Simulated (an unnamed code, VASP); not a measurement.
## Two plane-wave programs on TiTe

```
Ti Te
1.0
     0.00000    3.05007    3.05007
     3.05007    0.00000    3.05007
     3.05007    3.05007    0.00000
Ti Te
1 1
Direct
  0.50000 0.50000 0.50000
  0.00000 0.00000 0.00000
```

The cell comes from a database or a generator and needn't be the stable form of this composition.

Alike in both runs: task relaxation of cell and atoms; functional BLYP; k mesh 8 × 8 × 8; occupations fermi-dirac, width 0.05 eV; no spin polarisation.

|  | VASP | unnamed code |
| --- | --- | --- |
| version | VASP 6.6.1 | unnamed code |
| potentials or method | VASP PAW PBE potentials, release 64 (Ti_sv, Te) | unnamed-code PAW |
| plane-wave cutoff (eV) | 600 | 420 |
| valence electrons in the cell | 18 | 28 |

```csv
,VASP,unnamed code,unnamed code less VASP
"gap on the k mesh at the Fermi level, each at its own relaxed structure (eV)",none,none,-
relaxed volume (Å³/atom),24.22,24.14,-0.080
relaxed cell length with the largest relative difference (Å),4.092,4.087,-0.0045
energy change over the relaxation (meV/atom),-106,-111,-5.3
```

A gap of «none» marks a metal or a gap that the smearing closes. The two sets of potentials don't hold the same shells in valence.

Caveats: the bands computed are all filled at some k points, so no gap is given (VASP); the PAW data sets were made with another functional, which shifts forces and pressure a little (VASP); the plane-wave basis is chosen anew once the cell has moved, so the energies of steps on either side of that aren't comparable (unnamed code); the PAW data sets come from PBE, with cores solved anew for the run's functional, which leaves a small shift of forces and pressure (unnamed code). Spin-orbit coupling is left out, which matters for the levels of Te.

How long it took:

- unnamed code: 7.3 s of wall time on 2 threads of an Arm Neoverse V1, started by `dft run input.yaml --threads 2 --pin off --max-ram 5632MiB --backend cpu --events-out ev --progress --plain --runs-dir out`.

Each time is that of a single run on a host shared with other jobs, which can slow it. The unnamed code's time covers its whole relaxation, of 5 steps. The unnamed code was a development build. These times show the scale of the cost.
